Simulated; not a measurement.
Input

```yaml
crystal:
  lattice:
    - [4.5592104161, 0.0, 0.0]
    - [0.0, 4.5592104161, 0.0]
    - [0.0, 0.0, 4.5592104161]
  atoms:
    - { symbol: Hg, position: [0.0, 0.0, 0.0] }
hamiltonian:
  xc: blyp
  pseudopotentials:
    kind: paw
    paw:
      Hg: "pseudopotentials/Hg.paw"
basis:
  ecutwfc: 420
  fft_grid_basis: typed
kpoints:
  mp_grid: { grid: [8, 8, 8], shift: [0, 0, 0] }
magnetization:
  spin_polarized: false
scf:
  occupations: { method: fermi_dirac, width: 0.1 }
  lower_state_search: "off"
output:
  stress: true
```

and its output:

```
Engine: dft, x86_64-unknown-linux-gnu
Pseudopotentials: kind: paw
Pseudopotential: Hg, paw, valence charge 20, recommended cutoff 420 eV (normal) 
Functional definition: BLYP
  parameter beta = 0.0042
  parameter a = 0.04918
  parameter b = 0.132
  parameter c = 0.2533
  parameter d = 0.349
  exchange = b88_x(beta = beta)
  correlation = lyp_c(a = a, b = b, c = c, d = d)
Crystal: 1 atoms, lattice volume = 94.770 Å³
Basis set: ecut = 420 eV, 1863 PW (Γ), exchange–correlation on 64×64×64 points (8 copies of the dense FFT grid, shifted against one another)
Bands: 14, of which v1, the nominal top of the filled ones, is band 10 counted from 1 (9 counted from 0)
Symmetry: 48 space group operations
Space group: Pm-3m (ITA 221), of the structure as read, at distance tolerance 4.6e-5 Å
k-points: 35 of 512
Non-local potential: Hg, projectors of the file, l = 0: 3, l = 1: 2, l = 2: 2, l = 3: 1
PAW form: soft (Blöchl's): semilocal exchange-correlation on the pseudo side does not see the compensation charge
PAW frozen core: Hg, regenerated for the run's functional, and the local potential with it (the file was generated under x = pbe(κ = 0.804, μ = 0.2195149727645171), c = pbe(β = 0.06672455060314922))
PAW one-centre angular grid: Hg, 590 points (default); XC on 64 Gauss nodes
Initial density: superposition of atomic densities (neutral atoms: chi_scale 0, normalization atom), corrected by the library's trained network
Initial wavefunctions: pseudopotential atomic-orbital guess
Functional: x = b88, c = lyp
SCF iter   1: F=—  HF=-13841.160294 eV  |F-HF|=—  |Δ(HF+E_count)|=         —  Δρ=2.44e-3  dr2=6.16e-3  ethr=1.77e-3  ⟨swp⟩=4.4  Hψ=2507  notcnv=0
SCF iter   2: F=—  HF=-13841.158641 eV  |F-HF|=—  |Δ(HF+E_count)|=   1.65e-3  Δρ=5.82e-4  dr2=1.91e-4  ethr=3.08e-5  ⟨swp⟩=2.1  Hψ=968  notcnv=0
SCF iter   3: F=—  HF=-13841.158669 eV  |F-HF|=—  |Δ(HF+E_count)|=   2.74e-5  Δρ=2.60e-4  dr2=3.40e-5  ethr=9.55e-7  ⟨swp⟩=2.3  Hψ=703  notcnv=0
SCF iter   4: F=—  HF=-13841.158735 eV  |F-HF|=—  |Δ(HF+E_count)|=   6.65e-5  Δρ=2.64e-5  dr2=1.94e-6  ethr=1.70e-7  ⟨swp⟩=2.1  Hψ=613  notcnv=0
SCF iter   5: F=—  HF=-13841.158735 eV  |F-HF|=—  |Δ(HF+E_count)|=   4.43e-8  Δρ=1.26e-5  dr2=1.17e-7  ethr=9.70e-9  ⟨swp⟩=2.2  Hψ=656  notcnv=0
SCF iter   6: F=-13841.158735 eV  HF=-13841.158735 eV  |F-HF|=5.05e-9  |Δ(HF+E_count)|=   3.28e-8  Δρ=1.04e-6  dr2=1.71e-9  ethr=5.00e-10  ⟨swp⟩=4.0  Hψ=1465  notcnv=0
SCF 1 converged in 6 iterations: F = -13841.158735 eV  dr2 = 1.71e-9
SCF converged after 6 iterations
Free energy (F): -13841.158735 eV
Harris-Foulkes:  -13841.158735 eV  (|F-HF|=5.05e-9)
Internal energy: -13841.158735 eV  (E = F + TS)
E sigma→0 (E₀):  -13841.158735 eV
Fermi energy:    0.448154 eV
--- Per-component energies (eV) ---
  E_band       = -650.098260
  E_kinetic    = 605.029126
  E_local      = -4435.356840  (includes V_loc(G=0)·N_el)
  E_nonlocal   = 69.821122
  E_hartree    = 1905.193227
  E_xc         = -217.213388
  E_vxc        = -257.192405  (∫ρ·V_xc dr)
  E_paw        = -9976.539509  (= ΣΔE_a)
  E_vpaw       = -442.785806  (= ΣTr[D̂ρ^β])
  E_aug_tail   = 0.000891  (compensation charges beyond the density's cutoff)
  E_ewald      = -1792.243573
  E_core_change = 0.150209  (= ΣΔE_core)
  E_smearing   = -0.000000  (= −TS)
  E_closure    = -0.000000  (closes the sum)
  Σ components = -13841.158735   (vs F -13841.158735, Δ=0.00e0)
--- Stress (GPa, compression-positive) ---
        0.049282       0.000000       0.000000
       -0.000000       0.049282      -0.000000
        0.000000       0.000000       0.049282
  P = ⅓ Tr σ = 0.0493 GPa (0.493 kbar)
```

Cost: the BLYP equation of state behind this took 1.1 s (wall time) on 2 threads of Intel Xeon Platinum 8259CL (Skylake/Cascade Lake). The host was shared with other jobs. The program was a development build.
